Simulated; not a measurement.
**Structures of Cs3Au: which is lowest?**

Plane-wave DFT with scalar-relativistic PAW potentials, cutoff 420 eV, Γ-centred meshes chosen by cell and gap, Gaussian smearing with energies taken to zero width. Every cell was relaxed (cell and atoms) in a run of its own, within the symmetry of its start. Functional: PBE.

Relaxed structures (starts from databases or built by putting these elements on another compound's sites):
A. I4/mmm, 4 atoms in the computed cell, a = 6.271 Å, c = 12.704 Å; sites (symmetry × multiplicity) Cs -4m2 × 4 + 4/mmm × 2, Au 4/mmm × 2; start: built
B. Pm-3n, 8 atoms in the computed cell, a = 7.940 Å; sites (symmetry × multiplicity) Cs -4m.2 × 6, Au m-3. × 2; start: built
C. Fm-3m, 4 atoms in the computed cell, a = 9.866 Å; sites (symmetry × multiplicity) Cs -43m × 8 + m-3m × 4, Au m-3m × 4; start: built

Rank them by energy. Could pressure change the order?

```csv
structure,group,E − E(lowest) (meV/atom),V (Å³/atom),gap on mesh (eV)
A,I4/mmm,0.0,62.45,0.00
B,Pm-3n,9.9,62.57,0.00
C,Fm-3m,10.5,60.02,0.00
```

A is lowest, 10 meV/atom under B. C is denser by 2.43 Å³/atom, so pressure favours it: ΔE/ΔV, with ΔE in eV and 1 eV/Å³ = 160.2 GPa, gives about 0.7 GPa for equal enthalpy if both cells were rigid, a rough figure since the two compress differently. Other structures may lie lower than all of these, and vibrations aren't counted.

Spin-orbit coupling is left out, which matters for the bands of heavy elements.

Timing: 3 timed runs behind this (PBE cell relaxation; inputs of 4 to 8 atoms) took 22 to 93 s of wall time each, on one thread of Arm Neoverse V2. Launch command: `dft run input.yaml --threads 1 --pin off --max-ram 2560MiB --backend cpu --events-out ev --progress --plain --runs-dir out`. The hosts were shared, and the program was a development build.
